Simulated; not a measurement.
# A series in volume per atom on PO2

Equation of state of a cubic crystal from periodic Kohn-Sham density functional theory without spin; pressure corrected for the finite basis. The results are calculated, by a development build.

Cell of the first row (space group Fm-3m, No. 225):
```
PO2
1.0
      0.0000     2.3216     2.3216
      2.3216     0.0000     2.3216
      2.3216     2.3216     0.0000
P O
1 2
Direct
  0.00000 0.00000 0.00000
  0.25000 0.25000 0.25000
  0.75000 0.75000 0.75000
```

Settings of every row: formula PO2; structure type fluorite; functional r2SCAN; spin treatment none; k mesh 12x12x12; occupation method fermi-dirac; occupation width 0.1 eV; wave cutoff 500 eV; datasets soft-1 PAW; density cutoff ratio 4.

Limits: a cubic model structure, not a phase known at ambient conditions; modest k-mesh, values are not fully converged in k.

```csv
row,volume per atom (Å³),pressure (GPa),energy above lowest point (meV/atom)
1,8.341,12.648,18.1
2,8.614,5.157,3.14
3,8.886,?,?
4,9.158,-6.868,7.05
5,9.43,-11.651,22.88
```

Question: what pressure should row 3 give?

Worked fit of pressure. Take u = (V_r/V)^(2/3) − 1 with V_r = 8.886 Å³ an atom, which is twice the finite (Eulerian) strain; such expansions in the strain, on which the Birch-Murnaghan equation of state is built, carry the rest volume and the bulk modulus. The shown rows have u = 0.0431, 0.02094, -0.0199, -0.03884. Least squares give pressure = −1.2985 + 293.608 × u + 696.03 × u² GPa; a straight line predicts inner rows, each left out in turn, worse (root mean square 0.68 against 0.0056 GPa). The rows lie off it by -0.001, 0.002, -0.002, 0.001. The pressure vanishes at u = 0.0044, or V = 8.828 Å³ an atom, and there the bulk modulus at fixed shape and fractions is B = −V dP/dV = (2/3)(1 + u) dP/du = 201 GPa. The withheld row has u = 0, so the fit gives −1.2985 + 293.608 × (0) + 696.03 × (0)² = -1.298 GPa.

The calculation gave -1.304 GPa. The fit lies 0.006 GPa (0.025 % of the column's range) above it; its largest miss of a shown row is 0.002 GPa.

The other values of row 3: energy above lowest point 0 meV/atom.
